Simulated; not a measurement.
Gradients around a point defect in PbSe with Na replacing Pb

Defect: Na replacing Pb, cell charge -1, 54 atoms; a supercell of PbSe (rock salt type, Fm-3m) built from an entry of the Crystallography Open Database (COD), with the ions relaxed around the defect (PBE).

```cif
data_NaPb26Se27
_symmetry_space_group_name_H-M 'Fm-3m'
_symmetry_Int_Tables_number 225
_cell_length_a 18.3639
_cell_length_b 18.3639
_cell_length_c 18.3639
_cell_angle_alpha 90.000
_cell_angle_beta 90.000
_cell_angle_gamma 90.000
loop_
_atom_site_label
_atom_site_type_symbol
_atom_site_symmetry_multiplicity
_atom_site_Wyckoff_symbol
_atom_site_fract_x
_atom_site_fract_y
_atom_site_fract_z
Na Na 4 a 0.0000 0.0000 0.0000
Pb2 Pb 48 h 0.1652 0.1652 0.0000
Pb5 Pb 32 f 0.3337 0.1663 0.1663
Pb15 Pb 24 e 0.5000 0.5000 0.3323
Se28 Se 32 f 0.1669 0.1669 0.1669
Se30 Se 24 e 0.5000 0.5000 0.1658
Se32 Se 48 i 0.5000 0.3328 0.3328
Se41 Se 4 b 0.5000 0.5000 0.5000
```

One atom of each set is listed; the run and its k-mesh use a cell of 54 atoms with edges of 12.99, 12.99, 12.99 Å.

Method: Kohn–Sham DFT, r2SCAN, plane waves and PAW, scalar-relativistic, 500 eV cutoff, Γ-centred 2×2×2 k-points, Fermi–Dirac smearing 0.01 eV, cell charge -1.

V_zz is the principal component of the electric field gradient with the largest magnitude, η = (V_xx − V_yy)/V_zz and C_Q = eQV_zz/h.

Moments used: Q(23Na) = 104.0 mb. A dash for C_Q marks nuclei without such a moment.

(1) List the sites by distance from the defect with their parameters.

Answers

(1) The run is not spin-polarised.

```tsv
site	atoms alike	distance (Å)	to the next image (Å)	V_zz (10²¹ V/m²)	η	C_Q (MHz)
Na	1	0.00	12.99	0.00	–	0
Se30	6	3.05	11.04	-8.10	0.00	–
Pb2	12	4.29	8.69	1.71	0.54	–
Se28	8	5.31	9.18	0.46	0.00	–
Pb15	6	6.10	9.68	-1.70	0.00	–
Se32	12	6.84	6.84	-1.08	0.82	–
Pb5	8	7.50	7.50	0.062	0.00	–
Se41	1	9.18	9.18	0.00	–	–
```

In the pure host every site is cubic and has no gradient, so all of these come from the defect and its images.

The impurity has 6 Se at 3.05 Å.

The defect repeats with the cell of 54 atoms, so it feels its images. Se32, Pb5 and Se41 lie about as near to a second image as to the first, so V_zz and η there (zeros too) aren't those beside a lone defect. The relaxation keeps the site symmetry m-3m of the start, so the impurity can't leave its site; a start off the site could end lower. A uniform background compensates the cell's charge. Spin–orbit coupling is left out, which by the program's warning shifts gradients at and beside heavy atoms such as Pb by some per cent, and by up to a factor of two. With a gap of 0.7 eV on this mesh, small gradients can still move by 0.1 × 10²¹ V/m² or more as the k-mesh gets denser.

The run behind this (54 atoms in its input) took 1.9 min on 4 threads of Intel Xeon Platinum 8375C (Ice Lake), with a peak memory of 7.8 GiB. Command: `dft run input.yaml --threads 4 --pin off --max-ram 10240MiB --backend cpu --events-out ev --progress --plain --runs-dir out`. The machine was shared, so the time is rough. The program was a development build.
